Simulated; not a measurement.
MgCl₂ (1T monolayer) at its r2SCAN geometry, run at 3 levels of theory. The calculation is spin-unpolarised, and the structure need not be a phase that has been made.

The r2SCAN input:
```yaml
crystal:
  lattice:
    - [3.6396486062, 0.0, 0.0]
    - [-1.8198243031, 3.1520281538, 0.0]
    - [0.0, 0.0, 29.38984906]
  atoms:
    - { symbol: Mg, position: [0.0, 0.0, 0.3062281804] }
    - { symbol: Cl, position: [0.3333333333, 0.6666666667, 0.3527264277] }
    - { symbol: Cl, position: [0.6666666667, 0.3333333333, 0.2597299331] }
  periodic: [true, true, false]
kpoints:
  mp_grid: { grid: [12, 12, 1] }
  band_path:
    path: [[0.0, 0.0, 0.0], [0.5, 0.0, 0.0], [0.3333333333, 0.3333333333, 0.0]]
    npoints: 1
hamiltonian:
  xc: r2scan
scf:
  occupations: { method: fixed }
  n_extra_bands: 4
output:
  forces: true
  stress: true
  eigenvalues: true
```

Main results, then, where recorded, the levels near the gap in eV from the Fermi energy (columns number the bands from 0), one row a point of the path (Γ, M, K):
```
Crystal: 3 atoms, lattice volume = 337.168 Å³
Symmetry: 12 space group operations
Space group: P-3m1 (ITA 164)
```
```
Basis set: ecut = 500 eV, 8627 PW (Γ)
Bands: 16, of which v1, the nominal top of the filled ones, is band 12 counted from 1 (11 counted from 0)
k-points: 19 of 144
Free energy (F): -4099.905242 eV
Fermi energy:    -8.666666 eV
--- Forces (eV/Å), atoms counted from 1 ---
  atom   1  Mg      0.00000      0.00000      0.00000
  atom   2  Cl      0.00000      0.00000      0.00124
  atom   3  Cl      0.00000      0.00000    -0.00124
--- 2D stress c σ (N/m, compression-positive) ---
        0.005626       0.000000       0.000000
        0.000000       0.005626       0.000000
        0.000000       0.000000       0.000000
  P = ½ c Tr σ = 0.0056 N/m
```
```tsv
band_8	band_9	band_10	band_11	band_12	band_13	band_14
-0.399	-0.257	0.000	0.000	7.035	8.094	8.745
-1.069	-0.930	-0.409	-0.374	7.798	8.921	9.399
-2.216	-1.483	-0.448	-0.448	8.909	10.449	10.449
```

The r2SCAN gap is direct at Γ: 7.04 eV.

Question: Another run on the same cell gave
```
Basis set: ecut = 420 eV, 6495 PW (Γ)
Bands: 16, of which v1, the nominal top of the filled ones, is band 12 counted from 1 (11 counted from 0)
k-points: 7 of 36
hybrid outer 1: dexx = +3.248e-3 eV, tail = 3.08e-5 eV
hybrid outer 2: dexx = +1.108e-7 eV, tail = 1.83e-8 eV, Δε = 1.65e-3 eV, ΔF = 3.20e-4 eV/Å
Free energy (F): -4090.244923 eV
Fermi energy:    -9.226458 eV
--- Forces (eV/Å), atoms counted from 1 ---
  atom   1  Mg      0.00000      0.00000      0.00000
  atom   2  Cl      0.00000      0.00000    -0.02408
  atom   3  Cl      0.00000      0.00000      0.02408
--- 2D stress c σ (N/m, compression-positive) ---
        0.062597       0.000000       0.000000
        0.000000       0.062597       0.000000
        0.000000       0.000000       0.000000
  P = ½ c Tr σ = 0.0626 N/m
```
```tsv
band_8	band_9	band_10	band_11	band_12	band_13	band_14
-0.414	-0.285	0.000	0.000	7.472	8.603	9.139
-1.134	-1.006	-0.448	-0.389	8.437	9.542	10.058
-2.358	-1.575	-0.486	-0.486	9.575	11.112	11.112
```
Which level of theory and mesh gave it?

Answer: It is HSE06, judged by the exchange loop and the size of the gap (a near hybrid could fit too), on 6×6×1; the blocks that differ from the first input, but for the band path:
```yaml
kpoints:
  mp_grid: { grid: [6, 6, 1] }
hamiltonian:
  xc: hse06
```
With HSE06 the gap is 7.47 eV and direct, at Γ. The mean stress, +0.1 N/m, is small, and the program warns that its thresholds are loose for a hybrid's stress.

Question: In the first input these blocks are replaced (the band path and keys that only write files left aside):
```yaml
kpoints:
  mp_grid: { grid: [6, 6, 1] }
hamiltonian:
  xc: r2scan0
```
What comes out?

Answer:
```
Basis set: ecut = 500 eV, 8627 PW (Γ)
Bands: 16, of which v1, the nominal top of the filled ones, is band 12 counted from 1 (11 counted from 0)
k-points: 7 of 36
Exchange kernel: α = 0.2500, full range, Wigner–Seitz truncation, v(0) = 17919.4390 eV·Å³, q-mesh 6×6×1
hybrid outer 1: dexx = +1.183e-3 eV, tail = 2.13e-5 eV
hybrid outer 2: dexx = +8.279e-8 eV, tail = 5.97e-9 eV, Δε = 2.27e-3 eV, ΔF = 1.01e-3 eV/Å
Free energy (F): -4099.422350 eV
Fermi energy:    -9.886974 eV
--- Forces (eV/Å), atoms counted from 1 ---
  atom   1  Mg      0.00000      0.00000      0.00000
  atom   2  Cl      0.00000      0.00000    -0.08529
  atom   3  Cl      0.00000      0.00000      0.08529
--- 2D stress c σ (N/m, compression-positive) ---
       -0.326119       0.000000       0.000000
        0.000000      -0.326119       0.000000
        0.000000       0.000000       0.000000
  P = ½ c Tr σ = -0.3261 N/m
```
```tsv
band_8	band_9	band_10	band_11	band_12	band_13	band_14
-0.429	-0.299	0.000	0.000	8.774	9.817	10.131
-1.160	-1.031	-0.467	-0.405	9.695	10.774	11.273
-2.409	-1.610	-0.507	-0.507	10.901	12.395	12.395
```
r2SCAN0 gives a direct gap of 8.77 eV at Γ. The mean stress, -0.3 N/m, is small, and the program warns that its thresholds are loose for a hybrid's stress.

Small level splittings and stresses of the hybrids carry the error of their coarser meshes.

Totals of different functionals can't be compared.

The meshes of the hybrids are coarse, so their gaps aren't converged to the digits shown.

Run times: 6 timed runs behind this (inputs of 3 atoms) took 4.2 to 65 s of wall time each (median 9.3 s), on 2 threads of AMD EPYC 7R13 (Zen 3), plus one NVIDIA H100 GPU for 4 of the runs. Of these: r2SCAN single point, 7.4 s on 2 threads; r2SCAN relaxation, 11 s on one NVIDIA H100 GPU, with 2 threads; HSE06 single point, 27 s on one NVIDIA H100 GPU, with 2 threads; r2SCAN0 single point, 65 s on one NVIDIA H100 GPU, with 2 threads. This isn't a like-for-like benchmark. The hosts were shared, and the program was a development build.
